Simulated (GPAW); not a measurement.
# TiTe (Fm-3m) in GPAW: convergence with k mesh

Aim: find how far k mesh must go before the results for TiTe settle, at PBE. This setting moves, with any that are tied to it; all else stays.

Everything below comes from runs of GPAW 26.7.0. Logs are shortened: lines on timing, memory, paths and dates and some standing lists are left out, and cuts for length are marked. The log counts tension as positive stress, the text compression.

## (1) The structure

It takes space group Fm-3m (No. 225, cubic). The conventional cell has a = 6.100 Å, b = 6.100 Å, c = 6.100 Å, α = 90.00°, β = 90.00°, γ = 90.00°. Around Ti (site symmetry m-3m) lie 6 Te at 3.05 Å. Te (site symmetry m-3m) is surrounded by 6 Ti at 3.05 Å.

The cell comes from a database or a generator and needn't be the stable form of this composition.

## (2) With k mesh 2 × 2 × 2

run.py

```python
from ase import Atoms
from ase.dft.bandgap import bandgap
from ase.io import write
from ase.units import GPa
from gpaw import GPAW, PW

atoms = Atoms(['Ti', 'Te'],
              cell=[[0.0, 3.05006681, 3.05006681],
                    [3.05006681, 0.0, 3.05006681],
                    [3.05006681, 3.05006681, 0.0]],
              scaled_positions=[[0.5, 0.5, 0.5],
                                [0.0, 0.0, 0.0]],
              pbc=True)

calc = GPAW(mode=PW(600),
            xc='PBE',
            kpts={'size': (2, 2, 2), 'gamma': True},
            occupations={'name': 'fermi-dirac', 'width': 0.05},
            setups={'Te': '16'},
            nbands=-10,
            convergence={'density': 1e-05, 'energy': 1e-05},
            maxiter=100,
            txt='gpaw.txt')
atoms.calc = calc
energy = atoms.get_potential_energy()
forces = atoms.get_forces()
stress = atoms.get_stress()
calc.write('gs.gpw')
write('result.traj', atoms)
print(f'Energy: {energy:.6f} eV')
print('Forces (eV/A):')
print(forces.round(4))
print('Stress (GPa):', (stress / GPa).round(3))
print('Fermi level:', round(calc.get_fermi_level(), 4), 'eV')
print(f'Gap: {bandgap(calc)[0]:.4f} eV, direct: {bandgap(calc, direct=True)[0]:.4f} eV')
```

Potentials or basis: GPAW PAW data sets (gpaw-data 1.2.1), other valence, pw.

Started as:

```console
$ OMP_NUM_THREADS=1 python run.py
```

Run time: 5.1 s. Hardware: 1 thread of Arm Neoverse V1, shared host; peak memory 0.15 GiB.

What came out:

```
Free energy            : -9.7050 eV
Pressure               : -11.6 GPa
Band gap on the k mesh : none (metal or under the smearing width)
```

## (3) With k mesh 3 × 3 × 3

Changes to run.py since step 2:

```diff
@@ -16,3 +16,3 @@
             xc='PBE',
-            kpts={'size': (2, 2, 2), 'gamma': True},
+            kpts={'size': (3, 3, 3), 'gamma': True},
             occupations={'name': 'fermi-dirac', 'width': 0.05},
```

Potentials or basis: GPAW PAW data sets (gpaw-data 1.2.1), other valence, pw.

Started as:

```console
$ OMP_NUM_THREADS=1 python run.py
```

Wall time 5.8 s (1 thread of Arm Neoverse V1, shared host); peak memory 0.15 GiB.

Results:

- Free energy: -10.0038 eV
- Pressure: -12.0 GPa
- Band gap on the k mesh: none (metal or under the smearing width)

## (4) With k mesh 4 × 4 × 4

Changes to run.py since step 3:

```diff
@@ -16,3 +16,3 @@
             xc='PBE',
-            kpts={'size': (3, 3, 3), 'gamma': True},
+            kpts={'size': (4, 4, 4), 'gamma': True},
             occupations={'name': 'fermi-dirac', 'width': 0.05},
```

Started as:

```console
$ OMP_NUM_THREADS=1 python run.py
```

Run time: 8.5 s. Hardware: 1 thread of Arm Neoverse V1, shared host; peak memory 0.16 GiB.

The run converged. Its results:

```yaml
Free_energy: -10.0893 eV
Pressure: -12.5 GPa
Band_gap_on_the_k_mesh: none (metal or under the smearing width)
```

## (5) With k mesh 5 × 5 × 5

Changes to run.py since step 4:

```diff
@@ -16,3 +16,3 @@
             xc='PBE',
-            kpts={'size': (4, 4, 4), 'gamma': True},
+            kpts={'size': (5, 5, 5), 'gamma': True},
             occupations={'name': 'fermi-dirac', 'width': 0.05},
```

Started as:

```console
$ OMP_NUM_THREADS=1 python run.py
```

It took 9.9 s on 1 thread of Arm Neoverse V1, shared host; peak memory 0.16 GiB.

The run converged. Its results:

| Item | Value |
| --- | --- |
| Free energy | -10.0630 eV |
| Pressure | -12.4 GPa |
| Band gap on the k mesh | none (metal or under the smearing width) |

## (6) With k mesh 6 × 6 × 6

Changes to run.py since step 5:

```diff
@@ -16,3 +16,3 @@
             xc='PBE',
-            kpts={'size': (5, 5, 5), 'gamma': True},
+            kpts={'size': (6, 6, 6), 'gamma': True},
             occupations={'name': 'fermi-dirac', 'width': 0.05},
```

Potentials or basis: GPAW PAW data sets (gpaw-data 1.2.1), other valence, pw.

Started as:

```console
$ OMP_NUM_THREADS=1 python run.py
```

It took 14 s on 1 thread of Arm Neoverse V1, shared host; peak memory 0.16 GiB.

The run converged. Its results:

- Free energy: -10.0408 eV
- Pressure: -12.2 GPa
- Band gap on the k mesh: none (metal or under the smearing width)

## (7) With k mesh 7 × 7 × 7

Changes to run.py since step 6:

```diff
@@ -16,3 +16,3 @@
             xc='PBE',
-            kpts={'size': (6, 6, 6), 'gamma': True},
+            kpts={'size': (7, 7, 7), 'gamma': True},
             occupations={'name': 'fermi-dirac', 'width': 0.05},
```

Started as:

```console
$ OMP_NUM_THREADS=1 python run.py
```

It took 17 s on 1 thread of Arm Neoverse V1, shared host; peak memory 0.17 GiB.

It converged, with:

```
Free energy            : -10.0464 eV
Pressure               : -12.3 GPa
Band gap on the k mesh : none (metal or under the smearing width)
```

## (8) With k mesh 8 × 8 × 8

Changes to run.py since step 7:

```diff
@@ -16,3 +16,3 @@
             xc='PBE',
-            kpts={'size': (7, 7, 7), 'gamma': True},
+            kpts={'size': (8, 8, 8), 'gamma': True},
             occupations={'name': 'fermi-dirac', 'width': 0.05},
```

Started as:

```console
$ OMP_NUM_THREADS=1 python run.py
```

Run time: 24 s. Hardware: 1 thread of Arm Neoverse V1, shared host; peak memory 0.18 GiB.

The run converged. Its results:

* Free energy: -10.0461 eV
* Pressure: -12.3 GPa
* Band gap on the k mesh: none (metal or under the smearing width)

## (9) With k mesh 10 × 10 × 10

Changes to run.py since step 8:

```diff
@@ -16,3 +16,3 @@
             xc='PBE',
-            kpts={'size': (8, 8, 8), 'gamma': True},
+            kpts={'size': (10, 10, 10), 'gamma': True},
             occupations={'name': 'fermi-dirac', 'width': 0.05},
```

Potentials or basis: GPAW PAW data sets (gpaw-data 1.2.1), other valence, pw.

Started as:

```console
$ OMP_NUM_THREADS=1 python run.py
```

gpaw.txt:

```text
__  _  _
 | _ |_)|_||  |
 |__||  | ||/\| - 26.7.0

Input parameters:
  mode=PW(ecut=600.0),
  convergence={'density': 1e-05, 'energy': 1e-05},
  kpts=MonkhorstPack(size=(10, 10, 10), gamma=True),
  maxiter=100,
  nbands=-10,
  occupations=Occupations(name='fermi-dirac', width=0.05),
  setups={'Te': '16'},
  xc=XC(name='PBE')

Diagonalizing LCAO Hamiltonian
Converting LCAO to pw mode

                Ti

       Te

Atoms  # Å, Bohr magnetons
|   | symbol |        x |        y |        z |    initial magnetic moments |
|---|--------|----------|----------|----------|-----------------------------|
| 0 |     Ti | 3.050067 | 3.050067 | 3.050067 | ( 0.0000,  0.0000,  0.0000) |
| 1 |     Te | 0.000000 | 0.000000 | 0.000000 | ( 0.0000,  0.0000,  0.0000) |

Unit cell  # Å
| periodic |        x |        y |        z |  lengths |    angles |
|----------|----------|----------|----------|----------|-----------|
|      yes | 0.000000 | 3.050067 | 3.050067 | 4.313446 | 60.000000 |
|      yes | 3.050067 | 0.000000 | 3.050067 | 4.313446 | 60.000000 |
|      yes | 3.050067 | 3.050067 | 0.000000 | 4.313446 | 60.000000 |

Number of symmetries: 48
Symmetry operations  # r_c * U_cc + t_c -> r_c
|    | kind |            matrix            |
|----|------|------------------------------|
|  0 |  σ   |  1, 0, 0,  1, 0,-1,  1,-1, 0 |
|  1 |  C2  |  1, 0, 0,  1,-1, 0,  1, 0,-1 |
|  2 |  E   |  1, 0, 0,  0, 1, 0,  0, 0, 1 |
|  3 |  σ   |  1, 0, 0,  0, 0, 1,  0, 1, 0 |
|  4 |  C4  |  1, 0,-1,  1, 0, 0,  1,-1, 0 |
|  5 |  S6  |  1, 0,-1,  1,-1, 0,  1, 0, 0 |
|  6 |  σ   |  1, 0,-1,  0, 1,-1,  0, 0,-1 |
|  7 |  C3  |  1, 0,-1,  0, 0,-1,  0, 1,-1 |
|  8 |  S6  |  1,-1, 0,  1, 0, 0,  1, 0,-1 |
|  9 |  C4  |  1,-1, 0,  1, 0,-1,  1, 0, 0 |
| 10 |  C3  |  1,-1, 0,  0,-1, 1,  0,-1, 0 |
| 11 |  σ   |  1,-1, 0,  0,-1, 0,  0,-1, 1 |
| 12 |  σ   |  0, 1, 0,  1, 0, 0,  0, 0, 1 |
| 13 |  C4  |  0, 1, 0,  0, 1,-1, -1, 1, 0 |
| 14 |  C3  |  0, 1, 0,  0, 0, 1,  1, 0, 0 |
| 15 |  S6  |  0, 1, 0, -1, 1, 0,  0, 1,-1 |
| 16 |  C2  |  0, 1,-1,  1, 0,-1,  0, 0,-1 |
| 17 |  σ   |  0, 1,-1,  0, 1, 0, -1, 1, 0 |
| 18 |  S4  |  0, 1,-1,  0, 0,-1,  1, 0,-1 |
| 19 |  C4  |  0, 1,-1, -1, 1, 0,  0, 1, 0 |
| 20 |  C3  |  0, 0, 1,  1, 0, 0,  0, 1, 0 |
| 21 |  σ   |  0, 0, 1,  0, 1, 0,  1, 0, 0 |
| 22 |  S6  |  0, 0, 1,  0,-1, 1, -1, 0, 1 |
| 23 |  C4  |  0, 0, 1, -1, 0, 1,  0,-1, 1 |
| 24 |  S4  |  0, 0,-1,  1, 0,-1,  0, 1,-1 |
| 25 |  C3  |  0, 0,-1,  0, 1,-1,  1, 0,-1 |
| 26 |  C2  |  0, 0,-1,  0,-1, 0, -1, 0, 0 |
| 27 |  S6  |  0, 0,-1, -1, 0, 0,  0,-1, 0 |
| 28 |  S4  |  0,-1, 1,  1,-1, 0,  0,-1, 0 |
| 29 |  C4  |  0,-1, 1,  0, 0, 1, -1, 0, 1 |
| 30 |  C2  |  0,-1, 1,  0,-1, 0,  1,-1, 0 |
| 31 |  σ   |  0,-1, 1, -1, 0, 1,  0, 0, 1 |
| 32 |  C3  |  0,-1, 0,  1,-1, 0,  0,-1, 1 |
| 33 |  S6  |  0,-1, 0,  0, 0,-1, -1, 0, 0 |
| 34 |  S4  |  0,-1, 0,  0,-1, 1,  1,-1, 0 |
| 35 |  C2  |  0,-1, 0, -1, 0, 0,  0, 0,-1 |
| 36 |  C2  | -1, 1, 0,  0, 1, 0,  0, 1,-1 |
| 37 |  S6  | -1, 1, 0,  0, 1,-1,  0, 1, 0 |
| 38 |  S4  | -1, 1, 0, -1, 0, 1, -1, 0, 0 |
| 39 |  C3  | -1, 1, 0, -1, 0, 0, -1, 0, 1 |
| 40 |  S6  | -1, 0, 1,  0, 0, 1,  0,-1, 1 |
| 41 |  C2  | -1, 0, 1,  0,-1, 1,  0, 0, 1 |
| 42 |  C3  | -1, 0, 1, -1, 1, 0, -1, 0, 0 |
| 43 |  S4  | -1, 0, 1, -1, 0, 0, -1, 1, 0 |
| 44 |  C2  | -1, 0, 0,  0, 0,-1,  0,-1, 0 |
| 45 |  i   | -1, 0, 0,  0,-1, 0,  0, 0,-1 |
| 46 |  σ   | -1, 0, 0, -1, 1, 0, -1, 0, 1 |
| 47 |  C2  | -1, 0, 0, -1, 0, 1, -1, 1, 0 |

BZ-sampling:
  Number of BZ points: 1000
  Number of IBZ points: 47

  Monkhorst-Pack size: [10, 10, 10]
  Monkhorst-Pack shift: [0.05, 0.05, 0.05]

K-points  # in reciprocal-cell coordinates
|     |                                coordinates |     weight |
|-----|--------------------------------------------|------------|
|   0 | (  0.00000000,   0.00000000,   0.00000000) | 0.00100000 |
|   1 | (  0.10000000,   0.10000000,   0.00000000) | 0.00600000 |
|   2 | (  0.10000000,   0.10000000,   0.10000000) | 0.00800000 |
|   3 | (  0.20000000,   0.10000000,   0.10000000) | 0.01200000 |
|   4 | (  0.20000000,   0.20000000,   0.00000000) | 0.00600000 |
|   5 | (  0.20000000,   0.20000000,   0.10000000) | 0.02400000 |
|   6 | (  0.20000000,   0.20000000,   0.20000000) | 0.00800000 |
|   7 | (  0.30000000,   0.20000000,   0.10000000) | 0.02400000 |
|   8 | (  0.30000000,   0.20000000,   0.20000000) | 0.02400000 |
|   9 | (  0.30000000,   0.30000000,   0.00000000) | 0.00600000 |
| ... |                                            |            |
|  46 | (  0.50000000,   0.50000000,   0.50000000) | 0.00400000 |

Plane wave coefficients: 1917
Cutoff: 600.0 eV

Spin-components: 1 (collinear spins)
Bands:           24
Projectors:      12
Spin-degeneracy: 2
Datatype:        complex128

Parallelization:
  kpt:    1
  domain: 1
  band:   1

Density:
  Valence electrons: 28.0
  Components: 1
  Grid points: [25 25 25]
  Charge: 0.0  # |e|

Potential:
  Grid points: [25 25 25]

species:
  Ti:
    name:    Titanium
    Z:       22.0
    valence: 12
    core:    10
    charge:  0.0  # [|e|]
    compensation charges:
      type: gauss
      rc: 0.38  # [Å]
      lmax: 2
    cutoffs:
      filter: 2.23  # [Å]
      core: 1.02  # [Å]
    projectors
    | kind |    occ | energy [eV] | rcut [Å] |
    |------|--------|-------------|----------|
    |   3s |  2.000 |     -62.623 |    1.270 |
    |   4s |  2.000 |      -4.466 |    1.270 |
    |   3p |  6.000 |     -38.862 |    1.058 |
    |   4p |  0.000 |      -1.466 |    1.058 |
    |   3d |  2.000 |      -4.258 |    1.058 |
    |    d |        |      22.953 |    1.058 |

    Using partial waves for Ti as LCAO basis

  Te:
    name:    Tellurium
    Z:       52.0
    valence: 16
    core:    36
    charge:  0.0  # [|e|]
    compensation charges:
      type: gauss
      rc: 0.37  # [Å]
      lmax: 2
    cutoffs:
      filter: 2.06  # [Å]
      core: 2.12  # [Å]
    projectors
    | kind |    occ | energy [eV] | rcut [Å] |
    |------|--------|-------------|----------|
    |   5s |  2.000 |     -15.088 |    1.164 |
    |   5p |  4.000 |      -5.955 |    1.164 |
    |   4d | 10.000 |     -41.660 |    1.164 |
    |    s |        |      12.123 |    1.164 |
    |    p |        |      21.256 |    1.164 |
    |    d |        |     -14.449 |    1.164 |

    Using partial waves for Te as LCAO basis

Reference energy: -208014.697719  # eV

eigensolver:
  PPCG
  Converge bands: occupied
  niter=2

density mixing:
  MSR1-Mixer
  Pratt-step length: 0.05
  Maximum mixing coefficient: 0.75
  Old densities: 10
  SVD Regularization: 0.005
  Good broyden scale: 1.0
  Trust region scale: 1.0
  Backstep threshold: 4.0
  History deletion threshold: 6.0
  Fourier metric: weight=20.0, sigma=0.015

occupation numbers:
  Fermi-Dirac:
    width: 0.0500  # eV

poisson solver:
  ecut: 4800.0  # eV

xc functional:
  name: PBE with 2 nearest neighbor stencil

convergence criteria:
- Maximum integral of absolute [dens]ity change: 1e-05 electrons / valence electron
- Maximum [total energy] change in last 3 cyles: 1e-05 eV / valence electron
- Maximum integral of absolute [eigenst]ate change: 4e-08 eV^2 / valence electron
maximum number of iterations: 100

SCF iterations
|iter     | |      energy | eigst |  dens |
|---------|-|-------------|-------|-------|
|iter:   1| |  -10.002667 | -0.10 |       |
|iter:   2| |  -10.004751 | -2.83 | -1.72 |
|iter:   3| |  -10.018761 | -2.84 | -1.75 |
|iter:   4| |  -10.024305 | -3.36 | -2.13 |
|iter:   5| |  -10.024567 | -4.36 | -2.74 |
|iter:   6| |  -10.024618 | -5.57 | -3.32 |
|iter:   7| |  -10.024615c| -6.07 | -3.54 |
|iter:   8| |  -10.024614c| -7.94c| -4.68 |
|iter:   9| |  -10.024613c| -8.47c| -5.32c|

Converged in 9 steps
Energy contributions relative to reference atoms: (reference = -208014.697719)

Energy contributions:
  Kinetic:          -3.118864
  Coulomb:           1.813680
  Zero:             -0.073405
  External:          0.000000
  Xc:               -8.625543
  Entropy:          -0.040962
  Spinorbit:         0.000000
  ----------------------------
  Free energy:     -10.045094
  Extrapolated:    -10.024613

dipole moment: (-25.060344, -25.060344, -25.060344)  # |e|*Ang

Fermi level: 6.533
Eigenvalues  # (at kpt = [0.000, 0.000, 0.000])
| band index |      eig [eV] | occ [0-2] |
|------------|---------------|-----------|
|          0 |       -51.422 |     2.000 |
|        ... |               |           |
|         10 |         5.090 |     2.000 |
|         11 |         5.090 |     2.000 |
|         12 |         5.090 |     2.000 |
|         13 |         6.066 |     2.000 |
|         14 |         6.066 |     2.000 |
|         15 |         6.066 |     2.000 |
|         16 |         6.180 |     1.998 |
|         17 |         6.180 |     1.998 |
|         18 |         8.054 |     0.000 |
|         19 |        13.640 |     0.000 |
|         20 |        13.732 |     0.000 |
|         21 |        13.732 |     0.000 |
|         22 |        13.732 |     0.000 |
|         23 |        15.472 |     0.000 |

No gap
No difference between direct/indirect transitions

Forces  # eV/Ang
|       x |       y |        z |
|---------|---------|----------|
| 0.00000 | 0.00000 | -0.00000 |  # Ti   0
| 0.00000 | 0.00000 |  0.00000 |  # Te   1

Stress tensor  # eV/Ang^3
|        x |         y |         z |
|----------|-----------|-----------|
| 0.076345 |  0.000000 |  0.000000 |
| 0.000000 |  0.076345 | -0.000000 |
| 0.000000 | -0.000000 |  0.076345 |

# Writing to gs.gpw (mode='')
```

Wall time 36 s (1 thread of Arm Neoverse V1, shared host); peak memory 0.2 GiB.

What came out:

```
Free energy            : -10.0451 eV
Pressure               : -12.2 GPa
Band gap on the k mesh : none (metal or under the smearing width)
```

## (10) Summary

```
      k mesh  energy less the tightest run, at zero smearing (meV/atom)  pressure (GPa)  SCF cycles  CPU time (s)  peak memory (GiB)
   2 × 2 × 2                                                     162.67          -11.59          10           5.1               0.15
   3 × 3 × 3                                                      23.00          -12.00          10           5.8               0.15
   4 × 4 × 4                                                     -23.68          -12.50           9           8.4               0.16
   5 × 5 × 5                                                     -12.06          -12.39           9           9.9               0.16
   6 × 6 × 6                                                       3.02          -12.24           9            14               0.16
   7 × 7 × 7                                                      -0.66          -12.29           9            17               0.17
   8 × 8 × 8                                                      -0.81          -12.25           9            24               0.18
10 × 10 × 10                                                       0.00          -12.23           9            36                0.2
```

Against the tightest run, the energy stays within 1 meV/atom from 7 × 7 × 7 on; the pressure stays within 0.1 GPa from 6 × 6 × 6 on. Meshes of other sizes hit other points, so gaps and Fermi surfaces needn't settle smoothly. The tightest run that finished is the yardstick and may itself not be fully converged.
